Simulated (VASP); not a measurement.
# Ca: density of states

Ca, I4/mmm (no. 139), 1 atom in the cell. AM05; PAW potentials Ca_sv (PBE set).

What the run is for: density of states.

## Input

INCAR.step1:
```
GGA      = AM             # functional
ISMEAR   = 1              # smearing method
SIGMA    = 0.1            # smearing width, eV
LWAVE    = F              # write WAVECAR
LCHARG   = T              # write CHGCAR
NBANDS   = 19             # bands
PREC     = Accurate       # precision mode
LASPH    = T              # aspherical terms in the spheres
LREAL    = F              # projectors in reciprocal space
ALGO     = Normal         # electronic algorithm
EDIFF    = 1E-6           # SCF threshold, eV
NELM     = 120            # most SCF steps
GGA_COMPAT= F            
ENCUT    = 520            # plane-wave cutoff, eV
```

INCAR.step2, as INCAR.step1 but for:
```
- ISMEAR = 1
- SIGMA = 0.1
- LCHARG = T
+ ISMEAR = -5
+ LCHARG = F
+ NEDOS = 4001
+ LORBIT = 11
+ EMIN = -15.0598
+ EMAX = 9.9402
+ ICHARG = 11
```

KPOINTS.step1:
```
k-points
0
Gamma
  10 10 10
```

KPOINTS.step2:
```
Automatic mesh
0
Gamma
  26 26 26
  0 0 0
```

POSCAR:
```
Ca
1.0
   -2.2052049036      2.2052049036      2.1961148100
    2.2052049036     -2.2052049036      2.1961148100
    2.2052049036      2.2052049036     -2.1961148100
Ca
1
Direct
    0.5000000000      0.5000000000      0.0000000000
```

Commands (each step's output is kept before the next begins):
```
cat potpaw_PBE.64/Ca_sv/POTCAR > POTCAR
cp INCAR.step1 INCAR
cp KPOINTS.step1 KPOINTS
mpirun -np 1 vasp_std > vasp.out
cp INCAR.step2 INCAR
cp KPOINTS.step2 KPOINTS
mpirun -np 1 vasp_std > vasp.out
```

## Result

- States at the Fermi level (1/eV/atom): 2.012
- Gap on the mesh (eV): 0.000
- Fermi level (eV): 1.951

VASP 6.6.1 took 228 s on 1 core (AMD EPYC 9R45 (Zen 5)), a shared host.
